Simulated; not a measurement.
Input

```yaml
crystal:
  lattice:
    - [-3.2474817794, 2.869230304, 1.395731175]
    - [2.869230304, -3.2474817794, 1.395731175]
    - [2.9489099055, 2.9489099055, -2.0884994451]
  atoms:
    - { symbol: As, position: [0.0281296555, 0.9718703445, 1.0] }
    - { symbol: As, position: [0.7218703445, 0.2781296555, 0.5] }
hamiltonian:
  xc: pbe
  pseudopotentials:
    kind: paw_fr
    paw:
      As: "pseudopotentials/As.paw"
basis:
  ecutwfc: 420
  fft_grid_basis: typed
kpoints:
  mp_grid: { grid: [14, 14, 9], shift: [0, 0, 0] }
magnetization:
  noncollinear: true
  spin_orbit: true
scf:
  occupations: { method: fermi_dirac, width: 0.1 }
output:
  write_density: true
  write_potential: true
  elf: true
  volumetric_format: npy
```

and its output:

```
Engine: dft, x86_64-unknown-linux-gnu
Pseudopotentials: kind: paw_fr
Pseudopotential: As, paw_fr, valence charge 15, recommended cutoff 420 eV (normal) 
Functional definition: PBE
  parameter kappa = 0.804
  parameter beta = 0.06672455060314922
  exchange = pbe_x(kappa = kappa, mu = beta*pi^2/3)
  correlation = pbe_c(beta = beta)
non-collinear run that drives no moment, with spin-orbit: no starting moment large enough to seed its density (crystal.atoms[].spin), no starting occupations that ask for one, no magnetisation constraint and no magnetic field, so the semilocal B_xc is pinned to zero
Crystal: 2 atoms, lattice volume = 45.519 Å³
Basis set: ecut = 420 eV, 883 PW (Γ)
Bands: 38, of which v1, the nominal top of the filled ones, is band 30 counted from 1 (29 counted from 0)
Symmetry: 4 space group operations + 4 with time reversal
Magnetic group: BNS 15.86 (UNI 93), of the structure as read, at distance tolerance 3.6e-5 Å
k-points: 477 of 1764
Projection manifold: j_resolved (fully-relativistic pseudo-atomic orbitals)
Non-local potential: As, projectors of the file, l = 0: 2, l = 1: 4, l = 2: 6, l = 3: 2
PAW form: soft (Blöchl's): semilocal exchange-correlation on the pseudo side does not see the compensation charge
PAW one-centre angular grid: As, 590 points (default); XC on 64 Gauss nodes
Initial density: superposition of atomic densities (chi_scale 0.1, normalization cell)
Initial wavefunctions: pseudopotential atomic-orbital guess
Functional: x = pbe(κ = 0.804, μ = 0.2195149727645171), c = pbe(β = 0.06672455060314922)
SCF iter   1: F=—  HF=-9712.318456 eV  |F-HF|=—  |Δ(HF+E_count)|=         —  Δρ=2.16e-2  dr2=1.34e-1  dr2_m=0.00e0 (ungated)  ethr=3.10e-3  |M|=0.00e0 ∫|m|=0.00e0 μB  |m|>n=0.0e0 m-floor=0.0e0 τ_xc=0.0e0  β_m=0.30  ⟨swp⟩=7.3  Hψ=40810  notcnv=0  defer=106
spin=Noncollinear: Kerker preconditioning applied to the charge; magnetization (m_x, m_y, m_z) channels mix plain (no charge-response kernel on spin).
SCF iter   2: F=—  HF=-9712.318339 eV  |F-HF|=—  |Δ(HF+E_count)|=   1.17e-4  Δρ=1.69e-2  dr2=8.73e-2  dr2_m=0.00e0 (ungated)  ethr=4.47e-4  |M|=0.00e0 ∫|m|=0.00e0 μB  |m|>n=0.0e0 m-floor=0.0e0 τ_xc=0.0e0  β_m=0.60  ⟨swp⟩=1.1  Hψ=11005  notcnv=0  defer=220
SCF iter   3: F=—  HF=-9712.317609 eV  |F-HF|=—  |Δ(HF+E_count)|=   7.29e-4  Δρ=2.35e-3  dr2=4.38e-3  dr2_m=0.00e0 (ungated)  ethr=2.91e-4  |M|=0.00e0 ∫|m|=0.00e0 μB  |m|>n=0.0e0 m-floor=0.0e0 τ_xc=0.0e0  β_m=0.63  ⟨swp⟩=2.0  Hψ=10134  notcnv=0  defer=220
SCF iter   4: F=—  HF=-9712.317428 eV  |F-HF|=—  |Δ(HF+E_count)|=   1.81e-4  Δρ=1.24e-3  dr2=1.12e-3  dr2_m=0.00e0 (ungated)  ethr=1.46e-5  |M|=0.00e0 ∫|m|=0.00e0 μB  |m|>n=0.0e0 m-floor=0.0e0 τ_xc=0.0e0  β_m=0.72  ⟨swp⟩=2.0  Hψ=15784  notcnv=0  defer=220
SCF iter   5: F=—  HF=-9712.317763 eV  |F-HF|=—  |Δ(HF+E_count)|=   3.35e-4  Δρ=4.79e-4  dr2=1.77e-4  dr2_m=0.00e0 (ungated)  ethr=3.74e-6  |M|=0.00e0 ∫|m|=0.00e0 μB  |m|>n=0.0e0 m-floor=0.0e0 τ_xc=0.0e0  β_m=0.86  ⟨swp⟩=2.0  Hψ=10389  notcnv=0  defer=220
SCF iter   6: F=—  HF=-9712.317846 eV  |F-HF|=—  |Δ(HF+E_count)|=   8.28e-5  Δρ=1.04e-4  dr2=4.51e-6  dr2_m=0.00e0 (ungated)  ethr=5.89e-7  |M|=0.00e0 ∫|m|=0.00e0 μB  |m|>n=0.0e0 m-floor=0.0e0 τ_xc=0.0e0  β_m=0.93  ⟨swp⟩=2.7  Hψ=15003  notcnv=0  defer=220
SCF iter   7: F=—  HF=-9712.317837 eV  |F-HF|=—  |Δ(HF+E_count)|=   8.99e-6  Δρ=2.26e-5  dr2=3.01e-7  dr2_m=0.00e0 (ungated)  ethr=1.50e-8  |M|=0.00e0 ∫|m|=0.00e0 μB  |m|>n=0.0e0 m-floor=0.0e0 τ_xc=0.0e0  β_m=0.96  ⟨swp⟩=2.0  Hψ=15980  notcnv=0  defer=222
SCF iter   8: F=-9712.317837 eV  HF=-9712.317837 eV  |F-HF|=7.98e-9  |Δ(HF+E_count)|=   1.51e-7  Δρ=5.13e-6  dr2=2.49e-8  dr2_m=0.00e0 (ungated)  ethr=3.33e-10  |M|=0.00e0 ∫|m|=0.00e0 μB  |m|>n=0.0e0 m-floor=0.0e0 τ_xc=0.0e0  ⟨swp⟩=5.8  Hψ=26354  notcnv=0
SCF 1 converged in 8 iterations: F = -9712.317837 eV  dr2 = 2.49e-8
SCF converged after 8 iterations
Magnetization: |M| = 0.0000 μB,  M = (+0.0000, +0.0000, +0.0000) μB
Absolute magnetization: 0.0000 μB (∫|m|)
  site 0: m = (+0.0000, +0.0000, +0.0000) μB, |m| = 0.0000 μB  (R = 1.03 Å)
  site 1: m = (+0.0000, +0.0000, +0.0000) μB, |m| = 0.0000 μB  (R = 1.03 Å)
Free energy (F): -9712.317837 eV
Harris-Foulkes:  -9712.317837 eV  (|F-HF|=7.98e-9)
Internal energy: -9712.296017 eV  (E = F + TS)
E sigma→0 (E₀):  -9712.306927 eV
Entropy (-TS):   -0.021820 eV (-10.910 meV/atom)
Fermi energy:    9.574536 eV
--- Per-component energies (eV) ---
  E_band       = -489.709313
  E_kinetic    = 203.978675
  E_local      = -3468.353409  (includes V_loc(G=0)·N_el)
  E_nonlocal   = -1340.974818
  E_hartree    = 1903.821170
  E_xc         = -157.939383
  E_vxc        = -157.690271  (∫ρ·V_xc dr)
  E_paw        = -3669.794853  (= ΣΔE_a)
  E_vpaw       = 465.684972  (= ΣTr[D̂ρ^β])
  E_aug_tail   = 0.000015  (compensation charges beyond the density's cutoff)
  E_ewald      = -3183.033414
  E_smearing   = -0.021820  (= −TS)
  E_closure    = -0.000000  (closes the sum)
  Σ components = -9712.317837   (vs F -9712.317837, Δ=0.00e0)
--- Band table (eV; the first three rows and the last of 477) ---
  k-point 0: bands = ["-26.7429", "-26.7429", "-26.7302", "-26.7302", "-26.7241", "-26.7241", "-26.6990", "-26.6990", "-26.0256", "-26.0256", "-26.0177", "-26.0177", "-26.0136", "-26.0136", "-25.9929", "-25.9929", "-25.9599", "-25.9599", "-25.9460", "-25.9460", "-4.8074", "-4.8074", "0.9941", "0.9941", "5.6273", "5.6273", "6.3019", "6.3019", "10.9117", "10.9117", "13.0476", "13.0476", "13.3415", "13.3415", "15.6642", "15.6642", "15.7173", "15.7173"]
  k-point 1: bands = ["-26.7427", "-26.7427", "-26.7317", "-26.7317", "-26.7219", "-26.7219", "-26.6992", "-26.6992", "-26.0256", "-26.0256", "-26.0206", "-26.0206", "-26.0090", "-26.0090", "-25.9921", "-25.9921", "-25.9607", "-25.9607", "-25.9479", "-25.9479", "-4.6863", "-4.6863", "0.7590", "0.7590", "5.7236", "5.7236", "6.0493", "6.0493", "11.5731", "11.5731", "12.4895", "12.4895", "13.2873", "13.2873", "14.9395", "14.9395", "15.6414", "15.6414"]
  k-point 2: bands = ["-26.7420", "-26.7420", "-26.7342", "-26.7342", "-26.7176", "-26.7176", "-26.7000", "-26.7000", "-26.0260", "-26.0260", "-26.0231", "-26.0231", "-26.0017", "-26.0017", "-25.9896", "-25.9896", "-25.9631", "-25.9631", "-25.9532", "-25.9532", "-4.3258", "-4.3258", "0.0743", "0.0743", "5.7455", "5.7455", "6.0602", "6.0602", "11.1607", "11.1607", "12.0440", "12.0440", "13.5428", "13.5428", "14.8977", "14.8977", "15.5489", "15.5489"]
  k-point 476: bands = ["-26.7402", "-26.7402", "-26.7388", "-26.7388", "-26.7075", "-26.7075", "-26.7041", "-26.7041", "-26.0265", "-26.0265", "-26.0258", "-26.0258", "-25.9850", "-25.9850", "-25.9822", "-25.9822", "-25.9701", "-25.9701", "-25.9686", "-25.9686", "-2.4955", "-2.4955", "-1.7547", "-1.7547", "3.6899", "3.6899", "4.3570", "4.3570", "14.1233", "14.1233", "14.5026", "14.5026", "14.8260", "14.8260", "15.0124", "15.0124", "18.9823", "18.9823"]
```

Command:

```sh
dft run input.yaml --threads 1 --pin off --max-ram 3584MiB --backend cpu --events-out ev --progress --plain --runs-dir out
```

On 1 thread of Intel(R) Xeon(R) Platinum 8259CL CPU @ 2.50GHz (Skylake/Cascade Lake) (shared host) this took about 180 s of wall time and 180 s of CPU time.
